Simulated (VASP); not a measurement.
H4C4S: band gap by level of theory

```
C S H
1.0
    14.65684    0.00000    0.00000
     0.00000   15.15684    0.00000
     0.00000    0.00000   15.65684
C S H
4 1 4
Direct
  0.50579 0.50690 0.56312
  0.45868 0.45103 0.50495
  0.47334 0.47435 0.42112
  0.55526 0.57149 0.52242
  0.54425 0.56401 0.41361
  0.50334 0.49977 0.63236
  0.41570 0.39585 0.52410
  0.44636 0.44377 0.36368
  0.59733 0.62279 0.55066
```

```csv
rung,level,program and potentials,cutoff (eV),k mesh,band gap (eV),notes
LDA,LDA,"VASP, LDA PAW files C, H, S, 400 eV",400,1 × 1 × 1,4.49,-
GGA,PBE,"VASP, PBE PAW files C, H, S, 400 eV",400,1 × 1 × 1,4.49,-
GGA,PBEsol,"VASP, PBE PAW files C, H, S, 400 eV",400,1 × 1 × 1,(a),potentials made for PBE
GGA,RPBE,"VASP, PBE PAW files C, H, S, 400 eV",400,1 × 1 × 1,4.49,potentials made for PBE
non-local van der Waals functional,optB86b-vdW,"VASP, PBE PAW files C, H, S, 400 eV",400,1 × 1 × 1,4.47,potentials made for PBE
non-local van der Waals functional,rev-vdW-DF2,"VASP, PBE PAW files C, H, S, 400 eV",400,1 × 1 × 1,4.47,potentials made for PBE
```

Task: single point. All rows: no spin polarisation. Gaps are the least found on the k mesh or the band path, and a mesh can miss the band edges. The cell was made for these runs and isn't a measured one. All levels ran on this one cell, unrelaxed unless noted. Meshes are those of the run's cell of 9 atoms unless a note names another. Runs on faulty files, with rough fits or with known faults for this quantity aren't shown. No row holds spin-orbit coupling.

Estimate the value left out from the other rows.

(a) 4.51 eV.

Wall-clock times with 9 atoms in the input: LDA single point, 50 s; PBE single point, 53 s; RPBE single point, 58 s; PBEsol single point, 72 s; optB86b-vdW single point, 10 min; rev-vdW-DF2 single point, 13 min. They ran on 4 MPI ranks of Intel Xeon Platinum 8559C (Emerald Rapids). Launch command: `mpirun -np 4 vasp_gam > vasp.out`. This isn't a like-for-like benchmark. The hosts were shared, so the times are rough.
